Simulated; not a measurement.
Method: DFT PBE, scalar-relativistic, plane waves, PAW. Settings: cutoff 420 eV, Γ-centred meshes spaced at most about 0.3 Å⁻¹, and about 0.25 Å⁻¹ or finer for metals (2π included), Gaussian smearing. Spin is collinear in cells that carry moments; the others ran without spin or lost their moments.

Temperature and zero-point effects are left out.

Problem. Order these relaxed structures of Mn2B2S by energy, lowest first, with the energy over the lowest of them.
1.
(opposed, unequal moments (Mn +0.5, Mn -1.1 μB))
```
CELL_PARAMETERS angstrom
3.71232 0.00000 0.00000
-1.85616 3.21496 0.00000
0.00000 0.00000 4.93753
ATOMIC_POSITIONS crystal
Mn 0.33333 0.66667 0.00000
Mn 0.00000 0.00000 0.00000
B 0.66667 0.33333 0.17028
B 0.66667 0.33333 0.82973
S 0.33333 0.66667 0.50000
```

2.
(no moments)
```
CELL_PARAMETERS angstrom
3.41419 0.00000 0.00000
-1.70709 2.95678 0.00000
0.00000 0.00000 5.39423
ATOMIC_POSITIONS crystal
Mn 0.33333 0.66667 0.67721
Mn 0.66667 0.33333 0.32279
B 0.66667 0.33333 0.68009
B 0.33333 0.66667 0.31991
S 0.00000 0.00000 0.00000
```

3.
(parallel moments up to 2.3 μB)
```
CELL_PARAMETERS angstrom
2.63456 0.00000 0.00000
0.00000 2.63456 0.00000
0.00000 0.00000 8.47710
ATOMIC_POSITIONS crystal
Mn 0.00000 0.00000 0.72977
Mn 0.00000 0.00000 0.27023
B 0.00000 0.00000 0.50000
B 0.50000 0.50000 0.50000
S 0.00000 0.00000 0.00000
```

Solution. 2 (0 meV/atom), 3 (347 meV/atom), 1 (379 meV/atom). Forms: cell 2 P-3m1; cell 3 P4/mmm; cell 1 P-6m2. Counting B or S atoms around Mn (for each partner element, those within 1.25 times its shortest distance or 1.15 times the sum of covalent radii, where it is the nearest in units of that sum or under 1.3; a plus sign parts groups by distance over the sum of covalent radii; a slash parts the counts of unlike sites): cell 2 has Mn 4+3; cell 3 has Mn 2; cell 1 has Mn 6/8. Cell 3 holds B–B nets (shortest 1.86 Å); cell 1 holds B–B pairs (shortest 1.68 Å) (bonds between like non-metal atoms; other contacts aren't counted). All come from invented guesses. Even the lowest of the cells shown lies +0.42 eV/atom against the elements.

No Hubbard U is applied to the 3d shell of Mn. The magnetic state reached may not be the lowest. Cells relaxed within their symmetry can be saddle points. Some types were kept out of the candidates beforehand, so the set may lack a known form.
